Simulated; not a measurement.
Field gradients at the nuclei in MoS2 at a changed volume

The cell is an entry of the Crystallography Open Database (COD), relaxed with PBE at fixed cell and then changed (volume scaled by 1.02, ions relaxed).

Space group P6_3/mmc (No. 194); a = 3.1608, c = 12.6130 Å, γ = 120.00°.

```csv
site,Wyckoff,site symmetry,x,y,z
Mo,2c,-6m2,0.3333,0.6667,0.2500
S,4f,3m.,0.3333,0.6667,0.6258
```

One atom of each set is listed.

Method: Kohn–Sham DFT, PBE, plane waves and PAW, scalar-relativistic, collinear spin, 420 eV cutoff, Γ-centred 16×16×4 k-points, Fermi–Dirac smearing 0.02 eV. Start moments as typed (μB): 2 on each Mo, none on the rest.

V_zz is the principal component of the electric field gradient with the largest magnitude, η = (V_xx − V_yy)/V_zz and C_Q = eQV_zz/h.

⁹⁵Mo: I = 5/2, Q = -22.00 mb; 33S: I = 3/2, Q = -69.40 mb. Nuclear quadrupole moments: year-2017 set (Pyykkö).

```
site  atoms     first shell  V_zz (10²¹ V/m²)     η  C_Q (MHz)
  Mo      2   6 S at 2.41 Å             -7.42  0.00       3.95
   S      4  3 Mo at 2.41 Å             -5.32  0.00       8.93
```

An axis of threefold or higher order runs through Mo and S, so V_zz lies along it and η is zero.

Without spin–orbit coupling (the program notes it for Mo) the gradients can shift by some per cent, and by up to a factor of two, as the program warns. The start moments die out, and the run ends without spin.

Run time: the run behind this (6 atoms in its input) took 39 s of wall time on one thread of AMD EPYC 9R45 (Zen 5), with a peak memory of 0.91 GiB. Launch command: `dft run input.yaml --threads 1 --pin off --max-ram 3072MiB --backend cpu --events-out ev --progress --plain --runs-dir out`. The host was shared, so the time is rough. The program was a development build.
